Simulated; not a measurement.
# SrPb3: the cost of one run

Method: DFT LDA, scalar-relativistic.

## 1. Starting point

The structure is tetragonal, space group P4/mmm (No. 123). Conventional cell: a = 4.955 Å, b = 4.955 Å, c = 5.025 Å, α = 90.00°, β = 90.00°, γ = 90.00°. Sr (site symmetry 4/mmm) has 12 Pb at 3.50 to 3.53 Å in its first shell of neighbours. Around Pb (site symmetry 4/mmm) lie 4 Sr at 3.50 Å and 8 Pb at 3.53 Å. Around Pb (site symmetry mmm) lie 8 Pb at 3.50 to 3.53 Å and 4 Sr at 3.53 Å.

Coordinates:

```xyz
4
Lattice="4.9550 0.0000 0.0000 0.0000 4.9550 0.0000 0.0000 0.0000 5.0250" Properties=species:S:1:pos:R:3 pbc="T T T"
Sr    0.0000    0.0000    0.0000
Pb    2.4775    2.4775    0.0000
Pb    0.0000    2.4775    2.5125
Pb    2.4775    0.0000    2.5125
```

Atoms are numbered in the order of the input: Sr1, Pb2, Pb3, Pb4.

## 2. After the deformation

Space group P4/mmm before, P4/mmm after.

## 3. Full-potential LAPW

Contents of input.yaml:

```yaml
crystal:
  lattice:
    - [5.0541, 0.0, 0.0]
    - [0.0, 5.0541, 0.0]
    - [0.0, 0.0, 5.025]
  atoms:
    - { symbol: Sr, position: [0.0, 0.0, 0.0] }
    - { symbol: Pb, position: [0.5, 0.5, 0.0] }
    - { symbol: Pb, position: [0.0, 0.5, 0.5] }
    - { symbol: Pb, position: [0.5, 0.0, 0.5] }
kpoints:
  mp_grid: { grid: [7, 7, 7] }
  band_path:
    path:
      - [0.0, 0.0, 0.0]
      - [0.0, 0.5, 0.0]
      - [0.5, 0.5, 0.0]
      - [0.0, 0.0, 0.0]
      - [0.0, 0.0, 0.5]
      - [0.0, 0.5, 0.5]
      - [0.5, 0.5, 0.5]
      - [0.0, 0.0, 0.5]
      - [0.0, 0.5, 0.0]
    npoints: 5
scf:
  occupations: { method: fermi_dirac, width: 0.03 }
hamiltonian:
  xc: lda
  pseudopotentials: { kind: all_electron, lapw: { basis_error: 0.001 } }
output:
  forces: true
  stress: true
  eigenvalues: true
```

Run with:

```sh
dft run input.yaml --threads 1 --pin off --max-ram 4096MiB --backend cpu --events-out ev --progress --plain --runs-dir out
```

Q: Estimate wall time and peak memory on 1 thread of Intel Xeon 6975P-C (Granite Rapids), shared host.

About 41 s, with a peak of 0.62 GiB.
